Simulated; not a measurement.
Computed with DFT PBE, scalar-relativistic, plane waves, PAW. Settings: cutoff 420 eV, Γ-centred meshes spaced at most about 0.3 Å⁻¹, and about 0.25 Å⁻¹ or finer for metals (2π included), Gaussian smearing. No spin polarisation.

The zero of energy is the elements' standard structures at the same level (O₂ as a molecule); no fitted shifts are applied.

All energies are static (0 K, no zero-point motion). Larger cells and other orderings weren't all tried, so the list isn't exhaustive.

A search for Zr3SiO gave 4 distinct relaxed structures. Coordination counts Si or Zr atoms around O (for each partner element, those within 1.25 times its shortest distance or 1.15 times the sum of covalent radii, where it is the nearest in units of that sum or under 1.3; the shortest distance is added where it is long for a bond). Cells relaxed within their symmetry can be saddle points.

Task: Which structure of Zr3SiO came out lowest?

Result: The one with the antiperovskite type, space group Pm-3m (No. 221), reached from: La3TlC type (Pm-3m). It has a = 4.395 Å, 17.0 Å³/atom, no gap on the mesh. Around Zr lie 2 O at 2.20 Å, 4 Si at 3.11 Å and 8 Zr at 3.11 Å; Si is surrounded by 12 Zr at 3.11 Å; O has 6 Zr at 2.20 Å. Its energy over the elements is −1.15 eV/atom. A negative formation energy is needed for stability but isn't enough: competing phases decide. An observed structure of this formula, if there is one, may be missing.

```
Zr Si O
1.0
     4.39479    0.00000    0.00000
     0.00000    4.39479    0.00000
     0.00000    0.00000    4.39479
Zr Si O
3 1 1
Direct
  0.50000 0.00000 0.50000
  0.00000 0.50000 0.50000
  0.50000 0.50000 0.00000
  0.00000 0.00000 0.00000
  0.50000 0.50000 0.50000
```

Task: How much higher is the P4mm structure with 25.4 Å³/atom and coordination O 4 (reached from: BaTiO3 type (P4mm))?

Result: 0.65 eV/atom. It has no gap on its mesh.

Task: How much higher is the Pm-3m structure with 23.9 Å³/atom and coordination O 12 from 3.5 Å (reached from: LaNiO3 type (Pm-3m))?

Result: 1.82 eV/atom. It has the antiperovskite type. It has no gap on its mesh.

Some types were kept out of the candidates beforehand, so the set may lack a known form.
